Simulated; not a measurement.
Level of theory: DFT PBE, scalar-relativistic, plane waves, PAW. Several structures of Cd3O2 from a search were relaxed, and the powder pattern of one of them was computed from 10° to 70° in 2θ (λ = 1.5406 Å).

Cu Kα1 powder pattern (kinematic, no thermal factors).
2θ (°) (relative intensity): 31.02 (100), 31.37 (29), 32.79 (2), 37.63 (2), 44.70 (85), 55.19 (24), 64.67 (12), 64.87 (21), 65.47 (4)

Question: Which structure gives it?
A.

```
Cd O
1.0
    -1.63411    1.63411    7.88987
     1.63411   -1.63411    7.88987
     1.63411    1.63411   -7.88987
Cd O
3 2
Direct
  0.67113 0.67113 0.00000
  0.32887 0.32887 0.00000
  0.00000 0.00000 0.00000
  0.17380 0.17380 0.00000
  0.82620 0.82620 0.00000
```

B.

```
Cd O
1.0
     3.30045    0.00000    0.00000
     0.00000    3.30045    0.00000
     0.00000    0.00000   15.72952
Cd O
6 4
Direct
  0.00000 0.50000 0.26860
  0.50000 0.00000 0.73140
  0.00000 0.50000 0.57728
  0.50000 0.00000 0.42272
  0.00000 0.50000 0.06940
  0.50000 0.00000 0.93060
  0.00000 0.50000 0.42196
  0.50000 0.00000 0.57805
  0.00000 0.50000 0.73090
  0.50000 0.00000 0.26910
```

C.

```
Cd O
1.0
     3.32570    0.00000    0.00000
    -1.66285    2.88014    0.00000
     0.00000    0.00000    8.54711
Cd O
3 2
Direct
  0.00000 0.00000 0.34125
  0.00000 0.00000 0.65875
  0.00000 0.00000 0.00000
  0.33333 0.66667 0.83070
  0.66667 0.33333 0.16930
```

D.

```
Cd O
1.0
     1.68315    0.97176    7.91314
    -1.68315    0.97176    7.91314
     0.00000   -1.94353    7.91314
Cd O
3 2
Direct
  0.78448 0.78448 0.78448
  0.21552 0.21552 0.21552
  0.00000 0.00000 0.00000
  0.39140 0.39140 0.39140
  0.60860 0.60860 0.60860
```

Answer: C. Its strongest line, at 2θ = 31.02°, has d = λ/(2 sin θ) = 2.880 Å and is the (1 0 0) reflection of the conventional P-3m1 cell with a = 3.326 Å, c = 8.547 Å. The others have their strongest lines at 32.2° (I4/mmm); 35.5° (P4/nmm); 36.1° (R-3m). In energy it lies 90 meV/atom above the lowest of those shown.

These are computed cells and needn't be stable.

Cost: 4 of the runs behind this (PBE cell relaxation; inputs of 5 to 10 atoms) needed 47 s to 4.3 min of wall time each, on one thread of Arm Neoverse V2. Launch command: `dft run input.yaml --threads 1 --pin off --max-ram 2560MiB --backend cpu --events-out ev --progress --plain --runs-dir out`. The hosts were shared with other jobs. The program was a development build.
